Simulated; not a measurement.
**Energy ranking of AlB₂P₃ structures**

Method: DFT PBE, scalar-relativistic, plane waves, PAW. All cells share a 420 eV cutoff and Γ-centred k meshes spaced at most about 0.3 Å⁻¹ (2π included). No spin polarisation.

Formation energies are uncorrected and refer to the elements' standard structures at the same level. The references include black phosphorus.

Temperature and zero-point effects are left out. The comparison covers the computed candidates alone. Kohn–Sham gaps at this level usually fall short of measured ones. The reference form of P is held partly by dispersion forces, which this level lacks.

Invented guesses were relaxed alike, and ends that match in structure were merged. ΔE counts from the first row. Coordination counts P atoms around Al and B (those within 1.25 times the shortest such distance or 1.15 times the sum of covalent radii). The ends were matched against large subsets of the Crystallography Open Database and the Materials Project, so a missing match doesn't prove that a structure is unreported.

```json
{"#": "1", "reached from": "Al and B ordered on zinc blende sites", "type and space group": "I-4m2 (No. 119)", "atoms": "6", "Å³/atom": "14.5", "coordination": "Al 4, B 4", "ΔE (meV/atom)": "0", "gap on mesh (eV)": "0.63", "in databases": "no match"}
{"#": "2", "reached from": "Al and B ordered on zinc blende sites", "type and space group": "P3m1 (No. 156)", "atoms": "6", "Å³/atom": "14.6", "coordination": "Al 4, B 4", "ΔE (meV/atom)": "42", "gap on mesh (eV)": "0.22", "in databases": "no match"}
{"#": "3", "reached from": "Al and B ordered on wurtzite sites", "type and space group": "P6_3mc (No. 186)", "atoms": "12", "Å³/atom": "14.5", "coordination": "Al 4, B 4", "ΔE (meV/atom)": "55", "gap on mesh (eV)": "0.18", "in databases": "no match"}
```

The lowest: Space group I-4m2 (No. 119), tetragonal, a = 3.394 Å, c = 15.087 Å. Al is surrounded by 4 P at 2.31 Å; B has 4 P at 2.02–2.03 Å; P on a site of symmetry 2mm is surrounded by 2 B at 2.02 Å and 2 Al at 2.31 Å; P on a site of symmetry -4m2 is surrounded by 4 B at 2.03 Å. Its energy over the elements is −0.283 eV/atom. It lies below the elements, which doesn't yet make it stable against other compounds or structures. An observed structure of this formula, if there is one, may be missing.

```
Al B P
1.0
    -1.69724    1.69724    7.54326
     1.69724   -1.69724    7.54326
     1.69724    1.69724   -7.54326
Al B P
1 2 3
Direct
  0.50000 0.50000 0.00000
  0.82360 0.82360 0.00000
  0.17640 0.17640 0.00000
  0.39623 0.89623 0.50000
  0.10377 0.60377 0.50000
  0.75000 0.25000 0.50000
```

The second: Space group P3m1 (No. 156), trigonal, a = 3.415 Å, c = 8.650 Å. Around Al lie 3 P at 2.24 Å and 1 P at 2.39 Å; B on its first site has 4 P at 1.98–2.07 Å; B on its second site has 4 P at 1.97–2.07 Å; P on its first site is surrounded by 1 B at 1.98 Å and 3 Al at 2.24 Å; 2 more sites not described. Counting P atoms around Al and B, the first and the second both have Al 4, B 4. Cells relaxed within their symmetry can be saddle points.

```cif
data_structure
_symmetry_space_group_name_H-M 'P 1'
_symmetry_Int_Tables_number 1
_cell_length_a 3.4154
_cell_length_b 3.4154
_cell_length_c 8.6496
_cell_angle_alpha 90.000
_cell_angle_beta 90.000
_cell_angle_gamma 120.000
_cell_volume 87.38
loop_
_atom_site_label
_atom_site_type_symbol
_atom_site_fract_x
_atom_site_fract_y
_atom_site_fract_z
_atom_site_occupancy
Al1 Al 0.00000 0.00000 0.33739 1
B1 B 0.33333 0.66667 0.98544 1
B2 B 0.66667 0.33333 0.68598 1
P1 P 0.33333 0.66667 0.21382 1
P2 P 0.00000 0.00000 0.61345 1
P3 P 0.66667 0.33333 0.91391 1
```

Some candidate types were left out of the draw beforehand, so a known form may be missing.
